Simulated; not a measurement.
# KYS2: a single-point run

Aim: a sound single-point run of KYS2. The structure is shown as the input types it. The cell is built on a prototype (ordering on rocksalt) and needn't be the phase found in nature.

Computed with an electronic-structure code (density functional or hybrid calculation with the settings of its input, plane waves (as first typed), unless a step's input says otherwise).

3 further runs of the same task are left out: 3 that didn't finish.

## 1. The system as given

It takes space group R-3m (No. 166, trigonal). Conventional cell: a = 4.044 Å, b = 4.044 Å, c = 21.939 Å, α = 90.00°, β = 90.00°, γ = 120.00°. Around K (site symmetry -3m) lie 6 S at 3.19 Å. Y (site symmetry -3m) has 6 S at 2.77 Å as nearest neighbours. S (site symmetry 3m) is surrounded by 3 Y at 2.77 Å and 3 K at 3.19 Å.

Coordinates:

```cif
data_structure
_symmetry_space_group_name_H-M 'R-3m:H'
_symmetry_Int_Tables_number 166
_cell_length_a 4.0438
_cell_length_b 4.0438
_cell_length_c 21.9387
_cell_angle_alpha 90.000
_cell_angle_beta 90.000
_cell_angle_gamma 120.000
_cell_volume 310.68
loop_
_atom_site_label
_atom_site_type_symbol
_atom_site_symmetry_multiplicity
_atom_site_Wyckoff_symbol
_atom_site_fract_x
_atom_site_fract_y
_atom_site_fract_z
_atom_site_occupancy
K1 K 3 a 0.00000 0.00000 0.00000 1
Y1 Y 3 b 0.66667 0.33333 0.83333 1
S1 S 6 c 0.33333 0.66667 0.90095 1
```

## 2. The run

input.yaml reads:

```yaml
crystal:
  lattice:
    - [2.0218760281, 1.1673306691, 7.3128841509]
    - [-2.0218760281, 1.1673306691, 7.3128841509]
    - [0.0, -2.3346613382, 7.3128841509]
  atoms:
    - { symbol: K, position: [1.0, 0.0, 0.0] }
    - { symbol: "Y", position: [0.5, 0.5, 0.5] }
    - { symbol: S, position: [0.2342857407, 0.2342857407, 0.2342857407] }
    - { symbol: S, position: [0.7657142593, 0.7657142593, 0.7657142593] }
kpoints:
  mp_grid: { grid: [2, 4, 6] }
hamiltonian:
  xc: pbe
scf:
  occupations: { method: fixed }
  n_extra_bands: 5
output:
  forces: true
  stress: true
  eigenvalues: true
```

The run is started by

```bash
dft run input.yaml --threads 4 --pin off --max-ram 3686MiB --backend cpu --events-out ev --progress --plain --runs-dir out
```

Q: Will this input give a usable result? If not, why, and what should change?

The program finished normally, with warnings (symmetry narrowed by mesh). Its log warns: «crystal.symmetry: narrowed to the stabiliser of the k-point mesh — unitary ops 12 → 2; excluded 10 operations that carry a point of the 2×4×6 mesh (shift [0, 0 ...»

The suspect setting: kpoints.mp_grid.grid is [2, 4, 6]. The mesh has lower symmetry than the crystal, so equivalent directions are sampled differently.

To check: set kpoints.mp_grid.grid to [6, 6, 6].

Cost: of two timed runs behind this (inputs of 4 atoms), the shorter needed 0.61 s of wall time and the longer 0.62 s, on 4 threads (processor not recorded). Of these: PBE single point, 0.62 s. The program was a development build.
